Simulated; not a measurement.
An input:

```yaml
crystal:
  lattice:
    - [2.7861778685, 0.0, 0.0]
    - [-1.3930889343, 2.4129008136, 0.0]
    - [0.0, 0.0, 9.816563647]
  atoms:
    - { symbol: W, position: [0.0, 0.0, 1.0] }
    - { symbol: W, position: [0.0, 0.0, 0.5] }
    - { symbol: W, position: [0.3333333333, 0.6666666667, 0.25] }
    - { symbol: W, position: [0.6666666667, 0.3333333333, 0.75] }
hamiltonian:
  xc: pbe
  pseudopotentials:
    kind: paw
    paw:
      W: "pseudopotentials/W.paw"
basis:
  ecutwfc: 420
  fft_grid_basis: typed
kpoints:
  mp_grid: { grid: [17, 17, 5], shift: [0, 0, 0] }
magnetization:
  spin_polarized: false
scf:
  occupations: { method: fermi_dirac, width: 0.1 }
output:
  write_density: true
  write_potential: true
  elf: true
  volumetric_format: npy
```

Terminal output

```
Engine: dft, x86_64-unknown-linux-gnu
Pseudopotentials: kind: paw
Pseudopotential: W, paw, valence charge 14, recommended cutoff 420 eV (normal) 
Functional definition: PBE
  parameter kappa = 0.804
  parameter beta = 0.06672455060314922
  exchange = pbe_x(kappa = kappa, mu = beta*pi^2/3)
  correlation = pbe_c(beta = beta)
Crystal: 4 atoms, lattice volume = 65.995 Å³
Basis set: ecut = 420 eV, 1305 PW (Γ)
Bands: 34, of which v1, the nominal top of the filled ones, is band 28 counted from 1 (27 counted from 0)
Symmetry: 24 space group operations
Space group: P63/mmc (ITA 194), of the structure as read, at distance tolerance 4.0e-5 Å
k-points: 99 of 1445
Non-local potential: W, projectors of the file, l = 0: 3, l = 1: 2, l = 2: 2, l = 3: 1
PAW form: soft (Blöchl's): semilocal exchange-correlation on the pseudo side does not see the compensation charge
PAW one-centre angular grid: W, 590 points (default); XC on 64 Gauss nodes
Initial density: superposition of atomic densities (neutral atoms: chi_scale 0, normalization atom), corrected by the library's trained network
Initial wavefunctions: pseudopotential atomic-orbital guess
Functional: x = pbe(κ = 0.804, μ = 0.2195149727645171), c = pbe(β = 0.06672455060314922)
SCF iter   1: F=—  HF=-41537.440656 eV  |F-HF|=—  |Δ(HF+E_count)|=         —  Δρ=5.85e-3  dr2=2.34e-2  ethr=1.77e-3  ⟨swp⟩=4.8  Hψ=13213  notcnv=0
SCF iter   2: F=—  HF=-41537.437212 eV  |F-HF|=—  |Δ(HF+E_count)|=   3.44e-3  Δρ=3.53e-3  dr2=8.21e-3  ethr=4.18e-5  ⟨swp⟩=1.0  Hψ=4158  notcnv=0
SCF iter   3: F=—  HF=-41537.435302 eV  |F-HF|=—  |Δ(HF+E_count)|=   1.91e-3  Δρ=4.81e-4  dr2=1.44e-4  ethr=1.47e-5  ⟨swp⟩=2.0  Hψ=4487  notcnv=0
SCF iter   4: F=—  HF=-41537.435272 eV  |F-HF|=—  |Δ(HF+E_count)|=   3.01e-5  Δρ=7.94e-5  dr2=2.30e-6  ethr=2.57e-7  ⟨swp⟩=2.4  Hψ=4634  notcnv=0
SCF iter   5: F=—  HF=-41537.435271 eV  |F-HF|=—  |Δ(HF+E_count)|=   9.81e-7  Δρ=1.59e-5  dr2=1.11e-7  ethr=4.11e-9  ⟨swp⟩=2.3  Hψ=5503  notcnv=0
SCF iter   6: F=-41537.435271 eV  HF=-41537.435271 eV  |F-HF|=1.60e-10  |Δ(HF+E_count)|=   5.34e-9  Δρ=2.45e-6  dr2=2.66e-9  ethr=1.79e-10  ⟨swp⟩=2.7  Hψ=7432  notcnv=0
SCF 1 converged in 6 iterations: F = -41537.435271 eV  dr2 = 2.66e-9
SCF converged after 6 iterations
Free energy (F): -41537.435271 eV
Harris-Foulkes:  -41537.435271 eV  (|F-HF|=1.60e-10)
Internal energy: -41537.301307 eV  (E = F + TS)
E sigma→0 (E₀):  -41537.368289 eV
Entropy (-TS):   -0.133964 eV (-33.491 meV/atom)
Fermi energy:    21.256159 eV
--- Per-component energies (eV) ---
  E_band       = -375.041938
  E_kinetic    = 1796.304586
  E_local      = -2522.982737  (includes V_loc(G=0)·N_el)
  E_nonlocal   = 3.116170
  E_hartree    = 900.316791
  E_xc         = -1065.788580
  E_vxc        = -952.610614  (∫ρ·V_xc dr)
  E_paw        = -34249.739647  (= ΣΔE_a)
  E_vpaw       = -499.502886  (= ΣTr[D̂ρ^β])
  E_aug_tail   = -0.000235  (compensation charges beyond the density's cutoff)
  E_ewald      = -6398.527656
  E_smearing   = -0.133964  (= −TS)
  E_closure    = -0.000000  (closes the sum)
  Σ components = -41537.435271   (vs F -41537.435271, Δ=0.00e0)
--- Band table (eV; the first three rows and the last of 99) ---
  k-point 0: bands = ["-52.4422", "-52.4180", "-52.3861", "-52.3616", "-17.2006", "-16.7632", "-16.7341", "-16.2694", "-16.1241", "-16.1241", "-16.0874", "-16.0874", "-16.0593", "-16.0593", "-16.0221", "-16.0221", "12.2118", "14.1804", "14.1849", "15.4190", "19.1688", "19.2051", "19.7050", "20.6789", "20.6789", "20.8205", "20.8205", "21.0581", "21.0930", "21.0930", "21.2712", "21.2712", "23.4277", "23.4277"]
  k-point 1: bands = ["-52.4405", "-52.4216", "-52.3824", "-52.3633", "-17.1791", "-16.8917", "-16.6030", "-16.2936", "-16.1218", "-16.1218", "-16.0940", "-16.0940", "-16.0527", "-16.0527", "-16.0245", "-16.0245", "12.3089", "13.5903", "14.7117", "15.3944", "19.2178", "19.3509", "19.6568", "20.7019", "20.7019", "20.8300", "20.8300", "20.8397", "21.0776", "21.0776", "21.2358", "21.2358", "23.4932", "23.4932"]
  k-point 2: bands = ["-52.4358", "-52.4289", "-52.3750", "-52.3680", "-17.1163", "-17.0176", "-16.4703", "-16.3632", "-16.1152", "-16.1152", "-16.1053", "-16.1053", "-16.0412", "-16.0412", "-16.0311", "-16.0311", "12.5919", "13.0350", "15.0901", "15.3018", "19.3602", "19.5276", "19.7506", "20.3167", "20.7612", "20.7612", "20.8208", "20.8208", "21.0815", "21.0815", "21.1529", "21.1529", "23.6642", "23.6642"]
  k-point 98: bands = ["-52.3107", "-52.3107", "-52.2784", "-52.2783", "-17.0009", "-16.9902", "-16.9396", "-16.9308", "-16.8282", "-16.8124", "-16.7737", "-16.7368", "-16.5066", "-16.4857", "-16.4609", "-16.4393", "17.4167", "17.4456", "17.9244", "18.0018", "18.4841", "18.5014", "18.6014", "18.7217", "19.7522", "19.8413", "19.8701", "20.0048", "21.6869", "21.8080", "22.7774", "22.9172", "24.8902", "25.2104"]
```

Command:

```sh
dft run input.yaml --threads 1 --pin off --max-ram 3584MiB --backend cpu --events-out ev --progress --plain --runs-dir out
```

On 1 thread of Intel(R) Xeon(R) Platinum 8259CL CPU @ 2.50GHz (Skylake/Cascade Lake) (shared host) this took about 15 s of wall time and 13 s of CPU time.
